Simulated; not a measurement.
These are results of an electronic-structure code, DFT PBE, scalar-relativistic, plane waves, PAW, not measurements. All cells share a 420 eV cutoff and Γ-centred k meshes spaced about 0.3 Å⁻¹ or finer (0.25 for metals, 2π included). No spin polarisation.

Temperature and zero-point effects are left out.

Compare these two cells of TaGe3W4, each relaxed at this level.

A. Space group P4/mmm (No. 123), tetragonal, a = 3.293 Å, c = 11.792 Å. Ta has 8 Ge at 2.79 Å, 2 W at 3.00 Å and 4 Ta at 3.29 Å; Ge on a site of symmetry 4mm has 5 W at 2.75–2.87 Å, 4 Ta at 2.79 Å, 1 Ge at 3.06 Å and 4 Ge at 3.29 Å; Ge on a site of symmetry 4/mmm is surrounded by 10 W at 2.77–2.89 Å and 4 Ge at 3.29 Å; W on its first site has 4 W at 2.71 Å, 5 Ge at 2.75–2.89 Å, 1 Ta at 3.00 Å and 4 W at 3.29 Å; around W on its second site lie 4 W at 2.71 Å, 5 Ge at 2.77–2.87 Å, 1 W at 3.00 Å and 4 W at 3.29 Å.

B. Space group P-6c2 (No. 188), hexagonal, a = 7.480 Å, c = 5.226 Å. Ta is surrounded by 2 Ta at 2.61 Å, 6 Ge at 2.66 Å and 6 W at 3.24 Å; Ge is surrounded by 4 W at 2.57–2.62 Å, 2 Ta at 2.66 Å, 3 W at 2.84–2.91 Å and 2 Ge at 3.04 Å; W on a site of symmetry m is surrounded by 2 Ge at 2.57–2.59 Å, 3 Ge at 2.84–2.91 Å, 2 W at 2.90 Å, 6 W at 3.08–3.28 Å and 2 Ta at 3.24 Å; W on a site of symmetry 32 is surrounded by 2 W at 2.61 Å, 6 Ge at 2.62 Å and 6 W at 3.28 Å.

Problem. Which would you expect to be lower, and how large is the difference?

Solution. B is lower, by 20 meV/atom. A has space group P4/mmm (No. 123), 16.0 Å³/atom and no gap on its mesh; B has space group P-6c2 (No. 188), 15.8 Å³/atom and no gap. Counting Ge atoms around Ta and W (those within 1.25 times the shortest such distance or 1.15 times the sum of covalent radii, 1.27 where that leaves under three; a plus sign parts nearer from farther groups; a slash parts the counts of unlike sites), A has Ta 8, W 5 and B has Ta 6, W 2+3/6. Even the lower one lies +0.21 eV/atom against the reference forms of the elements (uncorrected), so neither is stable at this level. Both come from trial cells of a structure search, whose lowest cell (I4/mcm, 15.7 Å³/atom) lies 101 meV/atom below the lower of the two.

For metals, differences of a few meV/atom aren't resolved. Spin–orbit coupling, which can matter for Ta and W, is left out. Cells relaxed within their symmetry can be saddle points. Some candidate types were left out of the draw beforehand, so a known form may be missing.

Time and hardware: 3 of the runs behind this (PBE cell relaxation; inputs of 8 to 16 atoms) needed 3.3 to 12 min of wall time each, on one thread of Arm Neoverse V2. Launch command: `dft run input.yaml --threads 1 --pin off --max-ram 2560MiB --backend cpu --events-out ev --progress --plain --runs-dir out`. The hosts were shared with other jobs. The program was a development build.
